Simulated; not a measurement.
A generator proposed this cell of BeHg.

Space group P-3m1 (No. 164). a = 4.144 Å, b = 4.144 Å, c = 6.146 Å, α = 90.00°, β = 90.00°, γ = 120.00°
| atom | site | symmetry | x | y | z |
| --- | --- | --- | --- | --- | --- |
| Be | 2d | 3m. | 0.6667 | 0.3333 | 0.6771 |
| Hg | 2d | 3m. | 0.6667 | 0.3333 | 0.9372 |

Theory: DFT PBE, scalar-relativistic, plane waves, PAW. Settings: cutoff 420 eV, Γ-centred mesh 6×6×4 on the computed 4-atom cell, Gaussian smearing of 0.10 eV; no spin polarisation.

The zero of energy is the elements' standard structures at the same level; no fitted shifts are applied. The references include crystalline Hg.

Question: Estimate its pressure, forces and energy as it stands.

Answer: The pressure is 43.3 GPa (the mean over three directions, positive in compression), the largest force is 18.45 eV/Å, and the energy is +3.55 eV/atom against the elements. The shortest distance is 1.60 Å, so close that the PAW spheres overlap strongly and these values are rough.

Question: How much does it gain on relaxing, and where does it end?

Answer: Relaxing gains about 3.1 eV/atom (the start's value is from the coarse mesh, so the gain is rough) in 21 ionic steps and ends at +0.44 eV/atom on the finer mesh. The symmetry stays P-3m1 (No. 164). The volume per atom shrinks by 24.4 %, from 22.9 to 17.3 Å³. The shortest distance goes from 1.60 Å (Be–Hg) to 2.38 Å (Be–Hg). Conventional cell: a = 3.826 Å, c = 5.453 Å. Be has 4 Hg at 2.38–2.50 Å, 3 Be at 2.52 Å and 1 Hg at 3.07 Å; Hg is surrounded by 4 Be at 2.38–2.50 Å, 3 Hg at 2.92 Å and 1 Be at 3.07 Å.

The last run used a 12×12×8 mesh (in the run's order of axes) for its 4-atom cell and Gaussian smearing of 0.10 eV. These runs have no spin–orbit coupling, which can matter for Hg. The relaxation can't lower the symmetry of the start. Symmetry constrained the relaxation, so the result can be a saddle point.

Wall-clock times with 4 atoms in the input, where recorded: PBE single point, 1.8 s; PBE cell relaxation (2 runs), 29 to 32 s each. They ran on one thread of Intel Xeon 6975P-C (Granite Rapids). Launch command: `dft run input.yaml --threads 1 --pin off --max-ram 2560MiB --backend cpu --events-out ev --progress --plain --runs-dir out`. The times give a sense of scale, and aren't a controlled comparison. The hosts were shared with other jobs. The program was a development build.
